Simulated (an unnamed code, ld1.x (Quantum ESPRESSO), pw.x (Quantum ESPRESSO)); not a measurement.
## N: does the PAW potential hold in the solid?

```
Element                 : nitrogen
Generator               : ld1.x (Quantum ESPRESSO) 7.5
Type                    : PAW
Functional              : PBE
Relativity              : scalar-relativistic
Frozen core             : [He]
Valence charge          : 5
Reference configuration : 2s2 2p3
Partial waves           : 2s (bound): rcut 1.00, rcutus 1.05 bohr; 2s channel at -0.95 Ry: rcut 1.00, rcutus 1.05 bohr; 2p (bound): rcut 1.65, rcutus 2.26 bohr; 2p channel at -0.05 Ry: rcut 1.65, rcutus 2.26 bohr; 3d channel at 0.2 Ry: rc 1.85 bohr
Local potential         : the d channel
Core correction         : none
Augmentation charge     : BESSEL, radius 1.00 bohr
```

Atomic tests: cutoffs needed: 15 Ry and 30 Ry (the cutoffs (Ry, on a coarse ladder) from which the occupation-weighted sum of valence levels, in a spherical-Bessel basis at the reference potential, stays within 10 and 1 mRy of its value at 400 Ry); ghost test: no extra level below or beside the all-electron valence levels (s, p, d, f tested) (spherical-Bessel basis up to 400 Ry, 20 bohr box); largest excitation error: +145 meV (all-electron minus pseudo) for 2s2 2p0, out of 7 test configurations.

Crystal test: diamond N in pw.x 7.5, no spin, 11³ k-points, Fermi–Dirac smearing 0.01 Ry, cutoffs 40/320 Ry. The reference is all-electron LAPW (unnamed code) with the same functional, mesh and smearing; V0 and B0 come from Birch–Murnaghan fits to the pressures at five volumes. Errors are pseudo minus all-electron; Δ is the rms difference of the E(V) curves that follow from these fits, minima aligned, over ±6 % about the mean V0. Mesh and smearing are coarse, so the numbers serve the comparison and aren't converged zero-temperature values; the lattice is a test structure that the element need not adopt. Spin polarisation is left out.

```csv
V (Å³/atom),P all-electron (GPa),P pseudo (GPa)
8.751,7.68,12.01
8.982,3.20,6.72
9.212,-0.81,2.01
9.442,-4.42,-2.15
9.673,-7.65,-5.84
```

All-electron: a0 = 4.185 Å (V0 = 9.16 Å³/atom), B0 = 154.7 GPa.

Pseudopotential: mean pressure error (GPa): +2.95; a0 (Å): 4.209; a0 error (%): +0.57; B0 error (%): +9.2; Δ (meV/atom): 5.8. The largest radius (2.26 bohr) exceeds half the bond length (1.72 bohr), so the spheres overlap, which is one possible source of error among others. This is a poor potential for the solid.

At the middle volume, how do free energy and pressure move when the wave cutoff is lowered (ecutrho held at 320 Ry)?

```json
{"cutoff (Ry)": "18", "shift of F (meV/atom)": "+68.8", "shift of P (GPa)": "+0.68"}
{"cutoff (Ry)": "24", "shift of F (meV/atom)": "+26.3", "shift of P (GPa)": "-0.72"}
{"cutoff (Ry)": "32", "shift of F (meV/atom)": "+4.0", "shift of P (GPa)": "-0.17"}
```

The run at the middle volume (56 k-points, 7 iterations) took about 7.7 s on one core of a shared host (Intel(R) Xeon(R) Platinum 8259CL CPU @ 2.50GHz, 96 threads, 755 GiB, load 63).
